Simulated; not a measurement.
**BiSb4: balancing the decomposition**

The calculation used an electronic-structure code, DFT PBE, scalar-relativistic, plane waves, PAW. All cells share a 420 eV cutoff and Γ-centred k meshes spaced about 0.3 Å⁻¹ or finer (0.25 for metals, 2π included). No spin polarisation.

The zero of energy is the elements' standard structures at the same level; no fitted shifts are applied.

These are static total energies at zero pressure. These runs have no spin–orbit coupling, which can matter for Bi and Sb.

A trial structure of BiSb4 (reached from: Tl4Sn type (R-3m); relaxed: space group R-3m (No. 166), a = 4.441 Å, c = 27.315 Å) has a formation energy of 0.052 eV/atom. At its composition the lowest mixture among the elements and 2 reference phases computed alike (others may be missing) consists of these:

| phase | source | ΔE_f (eV/atom) |
| --- | --- | --- |
| Sb (solid) | element | -0.002 |
| BiSb (R3m) | Materials Project | -0.008 |

The lowest database cell of Sb (-0.002) lies slightly below the reference, hence the non-zero entry.

Task: Write the balanced decomposition and find its energy per atom, per formula unit and per mole of formula units.

Result: Balancing Bi and Sb gives BiSb4 → 3 Sb + BiSb. The left side holds 5 atoms, and the products take 3/5 (Sb) and 2/5 (BiSb) of them. The mixture therefore lies at 3/5 × (-0.002) + 2/5 × (-0.008) = -0.004 eV/atom. The reaction energy is -0.004 − (0.052) = -0.056 eV/atom. Times 5 atoms that is -0.280 eV per BiSb4, and times 96.485 it is -27 kJ per mole of BiSb4. Decomposition is downhill, so the trial structure is unstable against this mixture.
